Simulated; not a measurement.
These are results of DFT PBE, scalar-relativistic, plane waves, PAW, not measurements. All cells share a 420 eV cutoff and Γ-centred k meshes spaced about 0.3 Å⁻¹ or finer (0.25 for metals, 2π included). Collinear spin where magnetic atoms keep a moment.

These are static total energies at zero pressure.

Compare these two cells of Sr4AuN3, each relaxed at this level.

A. (ferromagnetic moments up to 0.8 μB) Space group Pmmm (No. 47), orthorhombic, a = 3.762 Å, b = 5.823 Å, c = 8.202 Å. Around Sr on a site of symmetry mmm lie 6 N at 2.78–2.91 Å; Sr on a site of symmetry mm2 is surrounded by 2 N at 2.50 Å, 2 N at 2.94 Å and 2 Au at 3.09 Å; Sr on a second site of symmetry mmm has 4 N at 2.79 Å and 2 Au at 2.91 Å; Au is surrounded by 2 Sr at 2.91 Å and 4 Sr at 3.09 Å; around N on a site of symmetry mm2 lie 6 Sr at 2.78–2.94 Å; 1 more site not described.

B. (ferromagnetic moments up to 0.8 μB) Space group I4/mmm (No. 139), tetragonal, a = 5.753 Å, c = 10.944 Å. Sr on a site of symmetry 4mm is surrounded by 1 N at 2.42 Å, 4 N at 2.89 Å and 1 Au at 3.05 Å; Sr on a site of symmetry mmm is surrounded by 4 N at 2.74–2.88 Å and 2 Au at 2.88 Å; Au has 4 Sr at 2.88 Å and 2 Sr at 3.05 Å; N on a site of symmetry -4m2 is surrounded by 6 Sr at 2.74–2.89 Å; N on a site of symmetry 4/mmm has 2 Sr at 2.42 Å and 4 Sr at 2.88 Å.

Problem. Which would you expect to be lower, and how large is the difference?

Solution. A is lower, by 69 meV/atom. A has space group Pmmm (No. 47), 22.5 Å³/atom and no gap on its mesh; B has space group I4/mmm (No. 139), 22.6 Å³/atom and no gap. Counting N atoms around Au and Sr (those within 1.25 times the shortest such distance or 1.15 times the sum of covalent radii; a plus sign parts nearer from farther groups; the shortest distance is added where it is long for a bond; a slash parts the counts of unlike sites), A has Sr 2+2/4/6, Au 10 from 4.0 Å and B has Sr 4/1+4, Au 12 from 4.0 Å. Both come from trial cells of a structure search, whose lowest cell (P4/mmm, 25.1 Å³/atom) lies 55 meV/atom below the lower of the two.

These runs have no spin–orbit coupling, which can matter for Au. The magnetic state reached may not be the lowest. Cells relaxed within their symmetry can be saddle points. Some types were kept out of the candidates beforehand, so the set may lack a known form.

Time and hardware: 3 of the runs behind this (PBE cell relaxation; inputs of 8 atoms) took 3.6 to 21 min of wall time each, on one thread of Intel Xeon at 2.5 GHz (Skylake/Cascade Lake). Launch command: `dft run input.yaml --threads 1 --pin off --max-ram 2560MiB --backend cpu --events-out ev --progress --plain --runs-dir out`. The hosts were shared, so the times are rough. The program was a development build.
